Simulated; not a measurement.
**ZnO: relaxed-ion elastic tensor**

These are results of DFT PBE, scalar-relativistic, plane waves, PAW, not measurements. Plane waves to 420 eV; Γ-centred k mesh 12×12×12; fixed occupations. No spin polarisation.

Equilibrium structure at this level:
```
Zn O
1.0
     0.00000    2.30914    2.30914
     2.30914    0.00000    2.30914
     2.30914    2.30914    0.00000
Zn O
1 1
Cartesian
  2.3091 2.3091 2.3091
  1.1546 1.1546 1.1546
```

It comes from a database structure that was distorted and then relaxed.

(1) Give the relaxed-ion elastic constants (GPa, Voigt order xx yy zz yz xz xy, on the Cartesian axes of the cell above).

(2) Is the crystal stable against homogeneous strain?

(3) And the moduli of a polycrystal (Hill averages)?

Answers

(1)
C11 = 156.6, C12 = 115.4, C13 = 115.4, C22 = 156.6, C23 = 115.4, C33 = 156.6, C44 = 64.9, C55 = 64.9, C66 = 64.9 GPa; the others vanish.

(2) Yes: the least eigenvalue of the tensor is 41.2 GPa.

(3) B = 129 GPa, G = 41 GPa, E = 111 GPa, ν = 0.36.

Timing: the PBE elastic-constant run behind this (2 atoms in its input) took 50 s on one thread of AMD EPYC 9R45 (Zen 5), with a peak memory of 0.6 GiB. The host was shared, and the program was a development build.
